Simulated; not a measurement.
An input:

```yaml
crystal:
  lattice:
    - [3.3682863539, 0.0, 0.0]
    - [0.0, 3.3682863539, 0.0]
    - [0.0, 0.0, 3.3682863539]
  atoms:
    - { symbol: Na, position: [0.0, 0.0, 0.0] }
hamiltonian:
  xc: pbe
  pseudopotentials:
    kind: paw
    paw:
      Na: "pseudopotentials/Na.paw"
basis:
  ecutwfc: 420
  fft_grid_basis: typed
kpoints:
  mp_grid: { grid: [10, 10, 10], shift: [0, 0, 0] }
magnetization:
  spin_polarized: false
scf:
  occupations: { method: fermi_dirac, width: 0.1 }
  lower_state_search: "off"
output:
  stress: true
```

Terminal output

```
Engine: dft, x86_64-unknown-linux-gnu
Pseudopotentials: kind: paw
Pseudopotential: Na, paw, valence charge 9, recommended cutoff 420 eV (normal) 
Functional definition: PBE
  parameter kappa = 0.804
  parameter beta = 0.06672455060314922
  exchange = pbe_x(kappa = kappa, mu = beta*pi^2/3)
  correlation = pbe_c(beta = beta)
Crystal: 1 atoms, lattice volume = 38.214 Å³
Basis set: ecut = 420 eV, 739 PW (Γ)
Bands: 9, of which v1, the nominal top of the filled ones, is band 5 counted from 1 (4 counted from 0)
Symmetry: 48 space group operations
Space group: Pm-3m (ITA 221), of the structure as read, at distance tolerance 3.4e-5 Å
k-points: 56 of 1000
Non-local potential: Na, projectors of the file, l = 0: 3, l = 1: 2, l = 2: 1
PAW form: soft (Blöchl's): semilocal exchange-correlation on the pseudo side does not see the compensation charge
PAW one-centre angular grid: Na, 110 points (default); XC on 64 Gauss nodes
Initial density: superposition of atomic densities (neutral atoms: chi_scale 0, normalization atom), corrected by the library's trained network
Initial wavefunctions: pseudopotential atomic-orbital guess
Functional: x = pbe(κ = 0.804, μ = 0.2195149727645171), c = pbe(β = 0.06672455060314922)
SCF iter   1: F=—  HF=-1486.305515 eV  |F-HF|=—  |Δ(HF+E_count)|=         —  Δρ=5.48e-4  dr2=1.65e-4  ethr=1.77e-3  ⟨swp⟩=5.1  Hψ=3260  notcnv=0
SCF iter   2: F=—  HF=-1486.305403 eV  |F-HF|=—  |Δ(HF+E_count)|=   1.11e-4  Δρ=3.37e-4  dr2=8.61e-5  ethr=1.83e-6  ⟨swp⟩=2.0  Hψ=1207  notcnv=0
SCF iter   3: F=—  HF=-1486.305442 eV  |F-HF|=—  |Δ(HF+E_count)|=   3.91e-5  Δρ=2.75e-4  dr2=1.43e-5  ethr=9.56e-7  ⟨swp⟩=2.0  Hψ=694  notcnv=0
SCF iter   4: F=—  HF=-1486.305437 eV  |F-HF|=—  |Δ(HF+E_count)|=   5.27e-6  Δρ=9.40e-5  dr2=1.70e-6  ethr=1.58e-7  ⟨swp⟩=2.8  Hψ=766  notcnv=0
SCF iter   5: F=—  HF=-1486.305437 eV  |F-HF|=—  |Δ(HF+E_count)|=   4.27e-7  Δρ=4.99e-5  dr2=3.82e-7  ethr=1.89e-8  ⟨swp⟩=2.0  Hψ=731  notcnv=0
SCF iter   6: F=-1486.305436 eV  HF=-1486.305437 eV  |F-HF|=7.14e-8  |Δ(HF+E_count)|=   2.29e-7  Δρ=1.85e-5  dr2=5.16e-8  ethr=1.11e-9  ⟨swp⟩=4.0  Hψ=1378  notcnv=0
SCF 1 converged in 6 iterations: F = -1486.305436 eV  dr2 = 5.16e-8
SCF converged after 6 iterations
Free energy (F): -1486.305436 eV
Harris-Foulkes:  -1486.305437 eV  (|F-HF|=7.14e-8)
Internal energy: -1486.289702 eV  (E = F + TS)
E sigma→0 (E₀):  -1486.297569 eV
Entropy (-TS):   -0.015734 eV (-15.734 meV/atom)
Fermi energy:    1.683398 eV
--- Per-component energies (eV) ---
  E_band       = -243.705729
  E_kinetic    = 120.154329
  E_local      = -1467.834265  (includes V_loc(G=0)·N_el)
  E_nonlocal   = 115.130323
  E_hartree    = 539.000629
  E_xc         = -38.321461
  E_vxc        = -49.236910  (∫ρ·V_xc dr)
  E_paw        = -263.169087  (= ΣΔE_a)
  E_vpaw       = -39.926728  (= ΣTr[D̂ρ^β])
  E_aug_tail   = -0.000027  (compensation charges beyond the density's cutoff)
  E_ewald      = -491.250143
  E_smearing   = -0.015734  (= −TS)
  E_closure    = -0.000000  (closes the sum)
  Σ components = -1486.305436   (vs F -1486.305436, Δ=0.00e0)
--- Stress (GPa, compression-positive) ---
        0.256502       0.000000      -0.000000
        0.000000       0.256502       0.000000
        0.000000       0.000000       0.256502
  P = ⅓ Tr σ = 0.2565 GPa (2.565 kbar)
```

Launched by

```sh
dft run input.yaml --threads 1 --pin off --max-ram 3584MiB --backend cpu --events-out ev --progress --plain --runs-dir out
```

On 1 thread of Intel(R) Xeon(R) Platinum 8259CL CPU @ 2.50GHz (Skylake/Cascade Lake) (shared host) this took about 0.98 s of wall time and 0.98 s of CPU time.
